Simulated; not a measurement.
Level of theory: DFT PBE, scalar-relativistic, plane waves, PAW. Settings: cutoff 420 eV, Γ-centred meshes spaced at most about 0.3 Å⁻¹, and about 0.25 Å⁻¹ or finer for metals (2π included), Gaussian smearing. No spin polarisation.

Temperature and zero-point effects are left out.

Two relaxed structures of ZrWSe3:

A.

Space group R-3:H (No. 148). a = 6.456 Å, b = 6.456 Å, c = 18.193 Å, α = 90.00°, β = 90.00°, γ = 120.00°
| atom | site | symmetry | x | y | z |
| --- | --- | --- | --- | --- | --- |
| Zr | 6c | 3. | 0.6667 | 0.3333 | 0.0029 |
| W | 6c | 3. | 0.6667 | 0.3333 | 0.1622 |
| Se | 18f | 1 | 0.3456 | 0.3435 | 0.2443 |

B.

Space group P3m1 (No. 156). a = 3.407 Å, b = 3.407 Å, c = 10.663 Å, α = 90.00°, β = 90.00°, γ = 120.00°
```tsv
atom	site	symmetry	x	y	z
Zr	1a	3m.	0.0000	0.0000	0.5140
W	1c	3m.	0.6667	0.3333	0.1396
Se	1c	3m.	0.6667	0.3333	0.6767
Se	1b	3m.	0.3333	0.6667	0.3076
Se	1b	3m.	0.3333	0.6667	0.9872
```

Question: Which would you expect to be lower, and how large is the difference?

Answer: A is lower, by 103 meV/atom. A has space group R-3 (No. 148), 21.9 Å³/atom and no gap on its mesh; B has space group P3m1 (No. 156), 21.4 Å³/atom and no gap. Counting Se atoms around W and Zr (those within 1.25 times the shortest such distance or 1.15 times the sum of covalent radii, 1.27 where that leaves under three; a plus sign parts nearer from farther groups), A has Zr 6, W 6 and B has Zr 3+3, W 6. In A, around Zr lie 6 Se at 2.71–2.72 Å and 1 W at 2.90 Å; around W lie 6 Se at 2.58–2.59 Å and 1 Zr at 2.90 Å; Se has 2 W at 2.58–2.59 Å and 2 Zr at 2.71–2.72 Å. In B, Zr is surrounded by 3 Se at 2.62 Å, 3 Se at 2.95 Å and 6 Zr at 3.41 Å; W is surrounded by 6 Se at 2.55–2.66 Å; Se on its first site is surrounded by 3 Zr at 2.62 Å; 2 more sites not described. Both come from invented guesses. The lowest form computed isn't among them: it has space group P-3m1 (No. 164), 24.5 Å³/atom and lies 30 meV/atom below the best shown.

Weakly bound directions are ill-defined at this level, which has no dispersion term (P3m1), and this can change margins and order among such cells. These runs have no spin–orbit coupling, which can matter for W. Cells relaxed within their symmetry can be saddle points. Some structure types and database cells were kept out of the candidates from the start, so a known form may be missing.
